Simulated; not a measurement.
**Ordered cells of Ga(P,As) on the wurtzite lattice**

Small ordered supercells, each relaxed with r2SCAN in a plane-wave code; x is the share of As. They stand for particular orderings, not for the random alloy. Computed values alone, no measurements; non-magnetic cells, some hypothetical.

Ga4AsP3 (P3m1, 8 atoms):
```
P As Ga
1.0
     3.87911    0.00000    0.00000
    -1.93955    3.35940    0.00000
     0.00000    0.00000   12.80078
P As Ga
3 1 4
Direct
  0.66667 0.33333 0.99662
  0.66667 0.33333 0.50303
  0.33333 0.66667 0.74974
  0.33333 0.66667 0.24923
  0.66667 0.33333 0.81120
  0.66667 0.33333 0.31824
  0.33333 0.66667 0.56440
  0.33333 0.66667 0.05754
```

Ga4AsP3 (Cm, 8 atoms):
```
P Ga As
1.0
     7.22575   -1.94054    0.03140
     7.22575    1.94054    0.03140
    -3.14627    0.00000    5.93401
P Ga As
3 4 1
Direct
  0.00167 0.00167 0.66827
  0.75024 0.75024 0.08421
  0.49871 0.49871 0.16577
  0.18690 0.18690 0.85929
  0.93692 0.93692 0.27118
  0.68382 0.68382 0.34453
  0.44111 0.44111 0.77369
  0.25064 0.25064 0.58304
```

Ga2AsP (P3m1, 8 atoms):
```
P As Ga
1.0
     3.91857    0.00000    0.00000
    -1.95928    3.39358    0.00000
     0.00000    0.00000   12.91931
P As Ga
2 2 4
Direct
  0.66667 0.33333 0.99670
  0.33333 0.66667 0.75302
  0.66667 0.33333 0.50264
  0.33333 0.66667 0.24631
  0.66667 0.33333 0.81279
  0.66667 0.33333 0.31289
  0.33333 0.66667 0.56964
  0.33333 0.66667 0.05601
```

Ga2AsP (Cm, 8 atoms):
```
P Ga As
1.0
     7.29810   -1.95940    0.02893
     7.29810    1.95940    0.02893
    -3.18008    0.00000    5.99048
P Ga As
2 4 2
Direct
  0.00158 0.00158 0.66737
  0.74871 0.74871 0.08241
  0.18656 0.18656 0.85808
  0.93366 0.93366 0.27380
  0.68781 0.68781 0.34921
  0.44080 0.44080 0.76751
  0.49897 0.49897 0.16694
  0.25192 0.25192 0.58467
```

Ga4As3P (Pm, 8 atoms):
```
P As Ga
1.0
     6.52164    0.00000   -0.00013
     0.00000    3.95725    0.00000
    -0.00014    0.00000    6.84779
P As Ga
1 3 4
Direct
  0.99931 0.00000 0.33255
  0.00139 0.50000 0.83379
  0.49985 0.50000 0.16947
  0.50182 0.00000 0.66426
  0.36430 0.00000 0.33333
  0.37726 0.50000 0.83360
  0.87782 0.50000 0.17362
  0.87825 0.00000 0.65940
```

d is direct, i indirect.
```json
{"cell": "Ga4AsP3 (P3m1, 8 atoms)", "x": "0.250", "volume (Å³/atom)": "20.85", "gap, PBE (eV)": "1.03 d (Γ)", "gap, r2SCAN (eV)": "1.40 d (Γ)", "gap, HSE06 (eV)": "1.80 d (Γ)"}
{"cell": "Ga4AsP3 (Cm, 8 atoms)", "x": "0.250", "volume (Å³/atom)": "20.85", "gap, PBE (eV)": "1.14 d (Γ)", "gap, r2SCAN (eV)": "1.51 d (Γ)", "gap, HSE06 (eV)": "1.93 d (Γ)"}
{"cell": "Ga2AsP (P3m1, 8 atoms)", "x": "0.500", "volume (Å³/atom)": "21.48", "gap, PBE (eV)": "0.83 d (Γ)", "gap, r2SCAN (eV)": "1.19 d (Γ)", "gap, HSE06 (eV)": "1.58 d (Γ)"}
{"cell": "Ga2AsP (Cm, 8 atoms)", "x": "0.500", "volume (Å³/atom)": "21.46", "gap, PBE (eV)": "0.98 d (Γ)", "gap, r2SCAN (eV)": "1.35 d (Γ)", "gap, HSE06 (eV)": "1.76 d (Γ)"}
{"cell": "Ga4As3P (Pm, 8 atoms)", "x": "0.750", "volume (Å³/atom)": "22.09", "gap, PBE (eV)": "0.73 d (Γ)", "gap, r2SCAN (eV)": "1.17 d (Γ)", "gap, HSE06 (eV)": "1.56 d (Γ)"}
```

Spin-orbit coupling is left out.

The meshes of the hybrids are coarse, so their gaps aren't converged to the digits shown.

Wall time of the runs with 8 atoms in the input: r2SCAN single point (5 runs), 24 to 50 s each on 2 to 4 threads; PBE band structure (5 runs), 26 to 35 s each on 2 to 4 threads; PBE relaxation (5 runs), 74 s to 1.7 min each on 2 to 4 threads; r2SCAN relaxation (5 runs), 42 s to 2.2 min each on 2 to 4 threads; HSE06 single point (5 runs), 2 to 6.2 min each on 2 to 4 threads, plus one NVIDIA H100 GPU for one of the runs. They ran on 2 to 4 threads of various AMD EPYC and Arm Neoverse processors, plus one NVIDIA H100 GPU for one of the runs. Launch command of the longest: `dft run input.yaml --threads 4 --pin off --max-ram 6451MiB --backend cpu --events-out ev --progress --plain --runs-dir out`. This isn't a like-for-like benchmark. The hosts were shared with other jobs. The program was a development build.
